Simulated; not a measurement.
Input and output of a relaxation of cell and atoms on Mg₂ZnO₃ in the borrowed Cu2GeS3 type (No. 44) (r2SCAN+rVV10). The starting cell comes from a relaxation with PBEsol.

Input (YAML):
```yaml
crystal:
  lattice:
    - [-1.6199263871, 4.8416919956, 2.2689359768]
    - [1.6199263871, -4.8416919956, 2.2689359768]
    - [1.6199263871, 4.8416919956, -2.2689359768]
  atoms:
    - { symbol: Mg, position: [0.4195801026, 0.2533917677, 0.1661883349] }
    - { symbol: Mg, position: [0.0872034328, 0.2533917677, 0.8338116651] }
    - { symbol: Zn, position: [0.7488561511, 0.2488561511, 0.5] }
    - { symbol: O, position: [0.3329622207, 0.0007023703, 0.3322598504] }
    - { symbol: O, position: [0.6684425199, 0.0007023703, 0.6677401496] }
    - { symbol: O, position: [0.001953563, 0.001953563, 0.0] }
kpoints:
  mp_grid: { grid: [8, 8, 8] }
hamiltonian:
  xc: r2scan
  dispersion: rvv10
scf:
  occupations: { method: fermi_dirac, width: 0.03 }
relax:
  f_tol: 0.01
  cell: {}
  max_steps: 120
output:
  write_density: true
  write_potential: true
  elf: true
  volumetric_format: npy
```

Command: `dft run input.yaml --threads 2 --pin off --max-ram 2211MiB --backend cpu --events-out ev --progress --plain --runs-dir out`.

**Question.** What wall time did it need on 2 threads of Arm Neoverse V2, on a shared host, load about 0.4 per core, and what peak of host memory did it reach?

**Answer.** About 100 s, with a peak of 0.68 GiB.

**Question.** What will the output look like, and what does it show?

**Answer.** Main lines of the log:
```
Pseudopotential: Mg, paw, valence charge 10, recommended cutoff 500 eV (meta_gga)
Pseudopotential: Zn, paw, valence charge 12, recommended cutoff 500 eV (meta_gga)
Pseudopotential: O, paw, valence charge 6, recommended cutoff 500 eV (meta_gga)
Functional definition: r2SCAN+rVV10
Crystal: 6 atoms, lattice volume = 71.183 Å³
Basis set: ecut = 500 eV, 1821 PW (Γ), FFT grids on a1+a2, a2, a2+a3
Bands: 31, of which v1, the nominal top of the filled ones, is band 25 counted from 1 (24 counted from 0)
Symmetry: 4 space group operations
Space group: Imm2 (ITA 44)
k-points: 95 of 512 (time reversal used)
rVV10 density: all electrons in the spheres
preconditioner: auto → Resta (q_TF=auto, 2.572 Å⁻¹)  ε∞=4.1  [insulator: Δε(μ)=2.986 eV  σ=0.030 eV  ℏωp=25.7 eV]
relax step 1: F+E_penalty+E_count = -8888.21597803 eV  max|allowed force component| = 9.291e-2 eV/Å  Δτ_max = 0.0000 Å  P = -1.349 GPa  Ω = 71.183 Å³
relax step 2: F+E_penalty+E_count = -8888.21885091 eV  max|allowed force component| = 5.590e-2 eV/Å  Δτ_max = 0.0034 Å  P = -0.737 GPa  Ω = 70.842 Å³
relax step 3: F+E_penalty+E_count = -8888.22026559 eV  max|allowed force component| = 3.179e-3 eV/Å  Δτ_max = 0.0041 Å  P = +0.028 GPa  Ω = 70.426 Å³
relax step 4: F+E_penalty+E_count = -8888.21984575 eV  max|allowed force component| = 2.906e-3 eV/Å  Δτ_max = 0.0000 Å  P = +0.032 GPa  Ω = 70.426 Å³  (SCF on a basis re-selected at this cell)
SCF converged after 6 iterations
Free energy (F): -8888.219846 eV
Fermi energy:    7.002523 eV
--- Forces (eV/Å), atoms counted from 1 ---
  atom   1  Mg      0.00000      0.00003      0.00096
  atom   2  Mg      0.00000    -0.00003      0.00096
  atom   3  Zn      0.00000      0.00000    -0.00039
  atom   4  O       0.00000    -0.00278    -0.00222
  atom   5  O       0.00000      0.00278    -0.00222
  atom   6  O       0.00000      0.00000      0.00291
--- Stress (GPa, compression-positive) ---
        0.023833       0.000000       0.000000
        0.000000       0.028064       0.000000
        0.000000       0.000000       0.043459
  P = ⅓ Tr σ = 0.0318 GPa (0.318 kbar)
--- Relaxed structure (3 steps of the walk, 3 accepted, 1 SCFs on fresh bases) ---
  F+E_penalty+E_count = -8888.21984575 eV   max|allowed force component| = 2.906e-3 eV/Å
  cell:  # Å, volume = 70.4262 Å³
    - [-1.612949, 4.825416, 2.262137]
    - [1.612949, -4.825416, 2.262137]
    - [1.612949, 4.825416, -2.262137]
  atoms:
    - { symbol: Mg, position: [0.419509, 0.253166, 0.166343] }
    - { symbol: Mg, position: [0.086822, 0.253166, 0.833657] }
    - { symbol: Zn, position: [0.748934, 0.248934, 0.500000] }
    - { symbol: O, position: [0.331949, 0.000059, 0.331890] }
    - { symbol: O, position: [0.668169, 0.000059, 0.668110] }
    - { symbol: O, position: [0.003614, 0.003614, 0.000000] }
```
The trailing digits, and the zero of the energies, depend on the potentials and thresholds.

Planar averages along the third cell vector, from rho_z.tsv and v_z.tsv (valence density with its augmentation; electrostatic potential energy of an electron, of which only differences have a meaning):
```csv
z (Å),ρ (e/Å³),v_es (eV)
0.00,0.517,3.02
0.41,0.653,2.90
0.62,0.768,2.79
1.03,0.850,2.62
1.44,0.679,2.57
1.86,0.552,2.66
2.06,0.585,2.87
2.47,0.834,3.34
2.89,0.947,3.36
3.30,0.688,3.13
3.51,0.585,2.87
3.92,0.589,2.53
4.33,0.782,2.66
4.74,0.845,2.64
4.95,0.768,2.79
5.36,0.555,2.97
```

The walk took 3 steps and changed the volume by -1.1 %. The last SCF, on a fresh basis, lies 0.6 meV an atom below the first. Final cell: space group Imm2 (No. 44), orthorhombic; conventional cell a = 3.226 Å, b = 9.651 Å, c = 4.524 Å, 11.74 Å³ an atom. Mg is surrounded by 4 O at 1.96–1.97 Å; Zn is surrounded by 4 O at 1.97–1.98 Å; O is surrounded by 3 Mg at 1.96–1.97 Å and 1 Zn at 1.97 Å; O is surrounded by 2 Mg at 1.96 Å and 2 Zn at 1.98 Å.

The structure was generated, not taken from experiment, and needn't be the ground state; spin polarisation is off.
